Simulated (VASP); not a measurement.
The system is MoSe2.

```xyz
3
Lattice="3.7493 0.0000 0.0000 -1.8746 3.2470 0.0000 0.0000 0.0000 6.0484" Properties=species:S:1:pos:R:3 pbc="T T T"
Mo    0.0000    0.0000    0.0000
Se    0.0000    2.1646    1.5242
Se    1.8746    1.0823    4.5242
```

Measurements of this composition are mostly on another form, of space group No. 194.

Base run:

| Property | Result |
| --- | --- |
| Program | VASP 6.6.1 |
| Functional | PBE |
| Potentials or basis | VASP PAW PBE potentials, release 64 (Mo_sv, Se) |
| Cutoff | 520 eV |
| k mesh | 6 × 6 × 3 |
| Occupations | gaussian, width 0.05 eV |
| Spin | collinear spin, ferromagnetic start |
| Starting moments | [1.0, 0.0, 0.0] μB |
| Fixed moment | 4 μB |
| Hubbard terms | Mo d U = 3 eV |

Its results: pressure 2.9 GPa; net moment 4.00 μB per cell; site moments Mo +2.69; Se +0.32 μB; largest force 0.033 eV/Å.

Task: The run is repeated on the same cell with these changes: fixed moment from 4 μB to none; further incar settings from ALGO = Fast; EDIFF = 1e-06 to ALGO = Normal; EDIFF = 1e-07. What comes out?

Result: Pressure -1.8 GPa; net moment 2.02 μB per cell; site moments Mo +2.37; Se -0.22 μB; largest force 0.160 eV/Å.

Caveats: this functional lacks dispersion, which binds the layers, so the pressure and a relaxed spacing across them are unreliable; the moment is held away from its start (some runs); the total moment is fixed, so each spin has its own Fermi level (some runs).

Of two timed runs behind this (PBE+U single point; inputs of 3 atoms), the shorter took 35 s of wall time and the longer 58 s, on one MPI rank of Intel Xeon 6975P-C (Granite Rapids). Launch command: `mpirun -np 1 vasp_std > vasp.out`. The hosts were shared with other jobs, which can slow a run.
